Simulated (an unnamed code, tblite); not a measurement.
CaBrCl: GFN1-xTB, run from Python

These are simulated results from tblite 0.8.0, not measurements. The cell was built from a prototype and was relaxed with r2SCAN in plane waves (unnamed code). It may be hypothetical. It is a single sheet, repeated along a and b, with vacuum along c. All runs are without spin polarisation.

The sheet's in-plane cell has a = 3.993 Å, b = 3.993 Å (γ = 120.0°), and its outermost atoms lie 3.36 Å apart along the normal. Ca has 3 Cl at 2.79 Å and 3 Br at 2.92 Å; Cl has 3 Ca at 2.79 Å; Br has 3 Ca at 2.92 Å.

tblite solves periodic systems at the zone centre alone, so the script builds a cluster of 3×3×1 conventional cells (27 atoms), which folds in a coarse mesh of k points.

Input script:

```python
import json
from ase import Atoms
from ase.build import make_supercell
from ase.units import Bohr, GPa, Hartree
from tblite.interface import Calculator

atoms = Atoms(['Ca', 'Cl', 'Br'],
              cell=[[3.992695, 0.0, -0.0], [-1.996348, 3.457775, -0.0], [-0.0, -0.0, 30.923855]],
              scaled_positions=[[0.333333, 0.666667, 0.293438], [0.666667, 0.333333, 0.344182], [0.666667, 0.333333, 0.235493]],
              pbc=True)
cluster = make_supercell(atoms, [[3, 0, 0], [0, 3, 0], [0, 0, 1]])
calc = Calculator('GFN1-xTB', cluster.numbers, cluster.positions / Bohr, lattice=cluster.cell[:] / Bohr, periodic=cluster.pbc)
calc.set('temperature', 0.02 / Hartree)
calc.set('max-iter', 150)
res = calc.singlepoint()
levels = res.get('orbital-energies') * Hartree
nv = round(res.get('orbital-occupations').sum() / 2)
cells = len(cluster) // len(atoms)
out = {'energy_per_cell': res.get('energy') * Hartree / cells, 'homo': levels[nv - 1], 'lumo': levels[nv],
       'stress': (-res.get('virial') * Hartree / cluster.get_volume() / GPa).tolist(), 'charges': res.get('charges')[:len(atoms)].tolist(), 'electrons': 2 * nv / cells}
json.dump(out, open('results.json', 'w'))
for key, value in out.items():
    print(key, value)
```

Command: `python run.py`.

The log:

```
------------------------------------------------------------
  cycle        total energy    energy error   density error
------------------------------------------------------------
      1     -79.27348596734  -7.9234239E+01   7.0896489E-01
      2     -79.81738857977  -5.4390261E-01   3.9356433E-01
      3     -79.40418411121   4.1320447E-01   2.8665109E-01
      4     -80.50341878636  -1.0992347E+00   7.2819076E-02
      5     -80.55036205778  -4.6943271E-02   1.6085556E-02
      6     -80.55162574947  -1.2636917E-03   1.2781012E-02
      7     -80.55255731212  -9.3156265E-04   1.0539397E-03
      8     -80.55256825625  -1.0944131E-05   3.7530499E-04
      9     -80.55256904850  -7.9225269E-07   2.1603351E-04
     10     -80.55256992737  -8.7886781E-07   1.8587937E-05
------------------------------------------------------------

energy_per_cell -243.54967506094636
homo -11.521299800780334
lumo -8.052268251415617
stress [[-0.5148325647496341, -0.00014961927476866174, 1.4439263321446185e-06], [-0.00014961927476867272, -0.5150053122629885, -8.349466563856838e-07], [1.4439263321639416e-06, -8.349466563833581e-07, -0.14159810238514664]]
charges [0.5429359789732295, -0.3504879347515082, -0.19244437526628563]
electrons 16.0
```

The cycle table is in hartree for the whole cluster, and the lines after it are in eV (the energy for one cell). The printed stress is in GPa and positive in compression, and the pressure is its mean diagonal, here averaged over the vacuum too.

GFN1-xTB gives a gap of 3.47 eV. On the same cell, plane-wave PBE (unnamed code, 12×12×1 k points and the special points) gives a gap of 4.26 eV and r2SCAN a gap of 4.70 eV; on shared hosts these took about 20 and 54 core-seconds on the 3-atom cell. Semilocal gaps usually lie below measured ones. xTB was fitted to molecules, so gaps, charges and pressures of solids can be far off, and the gap also depends on the size of the cluster.

xTB was fitted mostly to molecules, and a small cluster samples few k points, so gaps, pressures and kinks along a curve can be far from a solid's.

Spin-orbit coupling is left out.
